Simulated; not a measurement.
# MgCl2: the cost of one run

Method: DFT PBE, scalar-relativistic, plane waves, PAW.

The COD entry's cell or inner coordinates are ideal or old and differ from later refinements, so a difference from it is no clean test against experiment.

1 further run of the same task is left out (set aside as unsound or not needed).

## (1) The system as given

Symmetry: P-3m1, No. 164, trigonal system. Conventional cell: a = 3.810 Å, b = 3.810 Å, c = 6.260 Å, α = 90.00°, β = 90.00°, γ = 120.00°. Mg (site symmetry -3m) is surrounded by 6 Br at 2.70 Å. Br (site symmetry 3m) is surrounded by 3 Mg at 2.70 Å.

As a file:

```
Mg Br
1.0
     3.81000    0.00000    0.00000
    -1.90500    3.29956    0.00000
     0.00000    0.00000    6.26000
Mg Br
1 2
Direct
  0.00000 0.00000 0.00000
  0.33333 0.66667 0.25000
  0.66667 0.33333 0.75000
```

The structure comes from the Crystallography Open Database.

## (2) One element swapped, cell strained: Br → Cl, first probe

The change: Cl takes all sites of Br, and lengths are scaled by 0.943 as a first guess of the size; strain xx, yy, zz, yz, xz, xy = +4.4, +4.4, +4.4, +0.0, +0.0, +0.0 %.

Contents of input.yaml:

```yaml
crystal:
  lattice:
    - [3.7524967697, 0.0, 0.0]
    - [-1.8762483848, 3.2497575302, 0.0]
    - [0.0, 0.0, 6.1655173764]
  atoms:
    - { symbol: Mg, position: [0.0, 0.0, 0.0] }
    - { symbol: Cl, position: [0.3333333333, 0.6666666667, 0.25] }
    - { symbol: Cl, position: [0.6666666667, 0.3333333333, 0.75] }
basis:
  ecutwfc: 420
kpoints:
  mp_grid: { grid: [6, 6, 4] }
hamiltonian:
  xc: pbe
scf:
  occupations: { method: gaussian, width: 0.1 }
output:
  forces: true
  stress: true
  eigenvalues: true
```

Command:

```bash
$ dft run input.yaml --threads 1 --pin off --max-ram 1331MiB --backend cpu --events-out ev --progress --plain --runs-dir out
```

Q: Estimate wall time and peak memory on 1 thread of an x86-64 CPU, shared host.

About 2.8 s, with a peak of 0.34 GiB.
